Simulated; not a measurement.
Computed with DFT PBE, scalar-relativistic, plane waves, PAW. All cells share a 420 eV cutoff and Γ-centred k meshes spaced at most about 0.3 Å⁻¹ (about 0.25 or finer for metals, 2π included). No spin polarisation in the final relaxations.

All energies are static (0 K, no zero-point motion).

Compare these two cells of V3S, each relaxed at this level.

A.

```xyz
4
Lattice="-2.4289 2.4289 2.4289 2.4289 -2.4289 2.4289 2.4289 2.4289 -2.4289" Properties=species:S:1:pos:R:3 pbc="T T T"
V     2.4289    0.0000    0.0000
V     0.0000    2.4289    0.0000
V     0.0000    0.0000    2.4289
S     0.0000    0.0000    0.0000
```

B.

```xyz
4
Lattice="0.0000 2.9178 2.9178 2.9178 0.0000 2.9178 2.9178 2.9178 0.0000" Properties=species:S:1:pos:R:3 pbc="T T T"
V     2.9178    2.9178    2.9178
V     1.4589    1.4589    1.4589
V     4.3768    4.3768    4.3768
S     0.0000    0.0000    0.0000
```

Task: Which form is favoured at zero pressure, and by what margin per atom?

Result: B is lower, by 0.33 eV/atom. A has space group Im-3m (No. 229), 14.3 Å³/atom and no gap on its mesh; B has the BiF3 (D0_3) type, space group Fm-3m (No. 225), 12.4 Å³/atom and no gap. Counting V atoms around S (those within 1.25 times the shortest such distance or 1.15 times the sum of covalent radii, 1.27 where that leaves under three; a plus sign parts nearer from farther groups), A has S 6 and B has S 8+6. The denser one is the lower, and pressure would at first widen the difference. Even the lower one lies +0.03 eV/atom against the reference forms of the elements (uncorrected), so neither is stable at this level. In A, around V lie 2 S at 2.43 Å and 4 V at 2.43 Å; S is surrounded by 6 V at 2.43 Å. In B, V on a site of symmetry m-3m has 8 V at 2.53 Å and 6 S at 2.92 Å; around V on a site of symmetry -43m lie 4 S at 2.53 Å, 4 V at 2.53 Å and 6 V at 2.92 Å; S is surrounded by 8 V at 2.53 Å and 6 V at 2.92 Å. Both come from invented guesses. A third cell relaxed alike, in Pm-3n, lies 0.39 eV/atom below the lower of the two. The part of the Crystallography Open Database at hand lists V3S in space group No. 121, which no cell shown has.

In Im-3m, Fm-3m an odd number of electrons in the primitive cell allows no gap without spin; a larger cell or a magnetic state could open one. No Hubbard U is applied to the 3d shell of V. Trial moments died out on the coarse mesh in Im-3m and Fm-3m; another magnetic start might hold. Cells relaxed within their symmetry can be saddle points.

Wall times, where recorded: PBE single point (2 runs, 4 atoms), 11 s each; PBE cell relaxation (3 runs, 4 to 8 atoms), 49 to 93 s each. They ran on one thread of Intel Xeon at 2.5 GHz (Skylake/Cascade Lake). Launch command: `dft run input.yaml --threads 1 --pin off --max-ram 2560MiB --backend cpu --events-out ev --progress --plain --runs-dir out`. The times give a sense of scale, and aren't a controlled comparison. The hosts were shared with other jobs. The program was a development build.
